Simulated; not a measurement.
All numbers below come from DFT PBE, scalar-relativistic, plane waves, PAW. Each cell gets a short relaxation within its symmetry: 420 eV, a coarse mesh through Γ, smearing of 0.2 eV, at most 16 steps to 0.08 eV/Å and 0.8 GPa. No spin polarisation. Energies are free energies per atom, good to about 0.1 eV/atom between metallic cells, end volumes are rough, and groups of ends are read at 0.1 Å.

Two unrelaxed guesses for Mg2BeS5:

A.

```xyz
8
Lattice="5.3181 0.0000 0.0000 -2.6591 4.6056 0.0000 0.0000 0.0000 6.2542" Properties=species:S:1:pos:R:3 pbc="T T T"
Mg    0.0000    3.0704    4.1165
Mg    2.6591    1.5352    4.1165
Be    0.0000    0.0000    4.0343
S     0.0000    3.0704    6.1717
S     2.6591    1.5352    6.1717
S     2.6591    0.0000    3.0096
S    -1.3295    2.3028    3.0096
S     1.3295    2.3028    3.0096
```

B.

```xyz
8
Lattice="-1.9000 1.9000 10.5250 1.9000 -1.9000 10.5250 1.9000 1.9000 -10.5250" Properties=species:S:1:pos:R:3 pbc="T T T"
Mg    0.0000    0.0000    7.3675
Mg    0.0000    0.0000   13.6825
Be    0.0000    0.0000    0.0000
S     0.0000    0.0000    2.4208
S     0.0000    0.0000    4.4836
S     0.0000    0.0000   18.6293
S     0.0000    0.0000   16.5663
S     0.0000    0.0000   10.5250
```

Question: Compare their energies before and after the relaxation.

Answer: As given, B is lower by 2.08 eV/atom. Relaxed, B is lower by 0.68 eV/atom, so the order holds. A goes from P6mm at 19.1 Å³/atom to P6mm at 25.1 Å³/atom and gains 1.68 eV/atom. B goes from I4/mmm at 19.0 Å³/atom to I4/mmm at 18.2 Å³/atom and gains 0.28 eV/atom. The closest pair in A goes from Mg–S at 1.89 Å to Mg–S at 2.30 Å. The closest pair in B goes from S–S at 2.06 Å to S–S at 2.26 Å. At the end: counting S atoms around Be and Mg (those within 1.25 times the shortest such distance or 1.15 times the sum of covalent radii; a plus sign parts nearer from farther groups; the shortest distance is added where it exceeds 1.18 times the sum of covalent radii), A has Mg 4, Be 6 from 2.7 Å and B has Mg 8, Be 4+2 from 2.4 Å. B holds S–S pairs (shortest 2.26 Å); in A the shortest S–S distance is 2.75 Å. The lowest end among all the guesses of this search lies 0.27 eV/atom under the better of the two.

Weakly bound directions are ill-defined at this level, which has no dispersion term (P6mm, I4/mmm), and this can change margins and order among such cells.

Of two of the runs behind this (PBE cell relaxation; inputs of 8 atoms), the shorter needed 24 s of wall time and the longer 56 s, on one thread of Intel Xeon 6975P-C (Granite Rapids). Launch command: `dft run input.yaml --threads 1 --pin off --max-ram 2560MiB --backend cpu --events-out ev --progress --plain --runs-dir out`. The hosts were shared, so the times are rough. The program was a development build.
